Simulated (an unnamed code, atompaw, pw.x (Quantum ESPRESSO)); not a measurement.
Sn (Z = 50) (diamond): variants of one PAW (atompaw) potential in the solid

* Element: Sn (Z = 50)
* Generator: atompaw 4.2.0.5
* Type: PAW
* Functional: LDA (PW92)
* Relativity: scalar-relativistic
* Frozen core: [Kr] 4d10
* Valence charge: 4
* Reference configuration: 5s2 5p2
* Partial waves: 5s (bound): rc 3.00 bohr; 5s channel at 2.6 Ry: rc 3.00 bohr; 5p (bound): rc 3.00 bohr; 5p channel at 0.2 Ry: rc 3.00 bohr; 5d channel at 0.1 Ry: rc 3.00 bohr; 5d channel at 1.15 Ry: rc 2.35 bohr
* Local potential: bessel scheme, radius 2.75 bohr
* Core correction: smooth core density matched at 1.50 bohr
* Augmentation charge: sinc compensation charge, radius 2.60 bohr; PAW radius 3.00 bohr; waves and projectors: custom rrkj gramschmidtortho

Crystal test: diamond Sn in pw.x 7.5, no spin, 8³ k-points, Fermi–Dirac smearing 0.01 Ry, cutoffs set for each file from its atomic test. The reference is all-electron LAPW (unnamed code) with the same functional, mesh and smearing; V0 and B0 come from Birch–Murnaghan fits to the pressures at five volumes. Errors are pseudo minus all-electron; Δ is the rms difference of the E(V) curves that follow from these fits, minima aligned, over ±6 % about the mean V0. Mesh and smearing are coarse, so the numbers serve the comparison and aren't converged zero-temperature values; the lattice is a test structure that the element need not adopt.

All-electron: a0 = 6.478 Å (V0 = 33.99 Å³/atom), B0 = 44.2 GPa.

Base: The largest radius (3.00 bohr) exceeds half the bond length (2.65 bohr), so the spheres overlap, which is one possible source of error among others.

| change | cutoffs (Ry) | pw.x | a0 (Å) | a0 error (%) | B0 error (%) | Δ (meV/atom) | mean pressure error (GPa) |
| --- | --- | --- | --- | --- | --- | --- | --- |
| base | 40/400 | converged | 6.508 | +0.46 | -0.1 | 4.6 | +0.63 |
| wave 5d channel at 1.15 Ry: rc 2.35 bohr becomes 5d channel at -0.11 Ry: rc 2.35 bohr | 40/400 | failed (c_bands: too many bands are not converged) | – | – | – | – | – |
| wave 5d channel at 1.15 Ry: rc 2.35 bohr becomes 5d channel at 0.16 Ry: rc 2.35 bohr | 40/400 | converged | 6.508 | +0.45 | -0.9 | 4.4 | +0.60 |
| wave 5d channel at 1.15 Ry: rc 2.35 bohr becomes 5d channel at 1.06 Ry: rc 2.35 bohr | 40/400 | converged | 6.508 | +0.46 | -0.1 | 4.6 | +0.64 |
| wave 5d channel at 1.15 Ry: rc 2.35 bohr becomes 5d channel at 5.64 Ry: rc 2.35 bohr | 40/400 | converged | 6.499 | +0.32 | +0.8 | 3.2 | +0.44 |

Problem. Give the row for: wave 5d channel at 1.15 Ry: rc 2.35 bohr becomes 5d channel at 3.3 Ry: rc 2.35 bohr.

Solution. pw.x: converged; mean pressure error (GPa): +0.51; a0 (Å): 6.502; a0 error (%): +0.37; B0 error (%): +0.4; Δ (meV/atom): 3.7.

Cost: 6 of the runs behind this (atompaw) took 4.9 to 5 s of wall time each (median 4.9 s), on one thread of Intel Xeon Platinum 8259CL. Launch command: `atompaw < Sn.input > Sn.log`. The hosts were shared with other jobs, which can slow a run.
